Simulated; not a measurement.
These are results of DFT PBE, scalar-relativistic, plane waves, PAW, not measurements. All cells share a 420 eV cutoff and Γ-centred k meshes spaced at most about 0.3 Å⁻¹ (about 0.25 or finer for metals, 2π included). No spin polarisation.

All energies are static (0 K, no zero-point motion).

Compare these two cells of Ca3Zr3N2, each relaxed at this level.

A.

```xyz
8
Lattice="3.4532 0.0000 0.0000 -1.7266 2.9905 0.0000 0.0000 0.0000 17.2991" Properties=species:S:1:pos:R:3 pbc="T T T"
Ca    1.7266    0.9968    5.3355
Ca    0.0000    1.9937   11.9636
Ca    0.0000    0.0000    8.6495
Zr    0.0000    0.0000    0.0000
Zr    0.0000    1.9937    2.3552
Zr    1.7266    0.9968   14.9439
N     0.0000    1.9937   15.9566
N     1.7266    0.9968    1.3425
```

B.

```xyz
8
Lattice="3.2939 0.0000 0.0000 0.0000 3.2939 0.0000 0.0000 0.0000 15.8708" Properties=species:S:1:pos:R:3 pbc="T T T"
Ca    0.0000    0.0000   11.0920
Ca    0.0000    0.0000    4.7788
Ca    1.6470    1.6470    7.9354
Zr    0.0000    0.0000    0.0000
Zr    1.6470    1.6470   13.6548
Zr    1.6470    1.6470    2.2160
N     0.0000    0.0000    2.3130
N     0.0000    0.0000   13.5579
```

Question: Which is lower in energy, and by how much?

Answer: A is lower, by 21 meV/atom. A has space group P-3m1 (No. 164), 22.3 Å³/atom and no gap on its mesh; B has space group P4/mmm (No. 123), 21.5 Å³/atom and no gap. The lower one is the more open, so pressure narrows the difference. In A, around Ca on a site of symmetry 3m lie 6 Ca at 3.45 Å, 3 Zr at 3.59 Å, 3 Ca at 3.87 Å and 1 N at 3.99 Å; Zr on a site of symmetry -3m has 6 N at 2.40 Å, 6 Zr at 3.09 Å and 6 Zr at 3.45 Å; around N lie 3 Zr at 2.24 Å, 3 Zr at 2.40 Å, 9 N at 3.34–3.45 Å, 1 Zr at 3.70 Å and 1 Ca at 3.99 Å; 2 more sites not described. In B, around Ca on a site of symmetry 4mm lie 1 N at 2.47 Å, 4 Ca at 3.29 Å and 4 Zr at 3.46 Å; around Zr on a site of symmetry 4/mmm lie 2 N at 2.31 Å and 12 Zr at 3.21–3.29 Å; N is surrounded by 5 Zr at 2.31–2.33 Å and 1 Ca at 2.47 Å; 2 more sites not described. Both come from invented guesses.

For metals, differences of a few meV/atom aren't resolved. Cells relaxed within their symmetry can be saddle points.
